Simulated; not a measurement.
## Kick test of a cell of SiCl2

The cell was found from a structure generator's guess, not taken from experiment.

Level of theory: DFT PBE, scalar-relativistic, plane waves, PAW. Settings: cutoff 420 eV, Γ-centred mesh 12×12×12 on the computed 3-atom cell, Gaussian smearing of 0.02 eV; no spin polarisation.

The cell below (3 atoms, space group I4/mmm (No. 139)) is relaxed within its symmetry.

```
Si Cl
1.0
    -1.66445    1.66445    7.02050
     1.66445   -1.66445    7.02050
     1.66445    1.66445   -7.02050
Si Cl
1 2
Direct
  0.00000 0.00000 0.00000
  0.61024 0.61024 0.00000
  0.38976 0.38976 0.00000
```

For the test a repeat of it with 6 atoms (edges 3.33, 6.66, 7.40 Å) was strained at random (σ = 1.5 % a component), the atoms were moved at random (σ = 0.15 Å), and all was relaxed again on a coarse 4×2×4 mesh (in the run’s order of axes) with 0.10 eV smearing, with no symmetry imposed.

No dispersion correction is applied, so the spacing and binding between layers, chains or molecules are poorly described.

Question: Does it come back?

Answer: It doesn't return. The energy falls by 388 meV/atom on that mesh, the volume changes by 22.9 %, and the end has space group P-1 (No. 2) at a loose tolerance. Relaxed again on an 8×4×4 mesh with 0.02 eV smearing, the new structure lies 380 meV/atom below the first (mesh in the axes of the run's cell; the cell below is made exact in the group named). Space group P-1 (No. 2), triclinic, a = 3.522 Å, b = 7.147 Å, c = 8.732 Å, α = 74.1°, β = 78.5°, γ = 75.7°. Si has 1 Cl at 2.11 Å and 2 Cl at 2.41 Å; Cl on its first site has 2 Si at 2.41 Å; around Cl on its second site lies 1 Si at 2.11 Å.

```
Si Cl
1.0
     3.52239    0.00000    0.00000
     1.76001    6.92731    0.00000
     1.74378    2.02311    8.31376
Si Cl
2 4
Direct
  0.35562 0.18287 0.10658
  0.64438 0.81713 0.89342
  0.86755 0.99920 0.26866
  0.18004 0.42304 0.21913
  0.13245 0.00080 0.73134
  0.81996 0.57696 0.78087
```

Wall-clock times, where recorded: PBE single point (6 atoms), 1 s; PBE cell relaxation (3 runs, 3 to 6 atoms), 13 to 46 s each. They ran on one thread of AMD EPYC 9R45 (Zen 5). Launch command: `dft run input.yaml --threads 1 --pin off --max-ram 2560MiB --backend cpu --events-out ev --progress --plain --runs-dir out`. The times give a sense of scale, and aren't a controlled comparison. The hosts were shared, and the program was a development build.
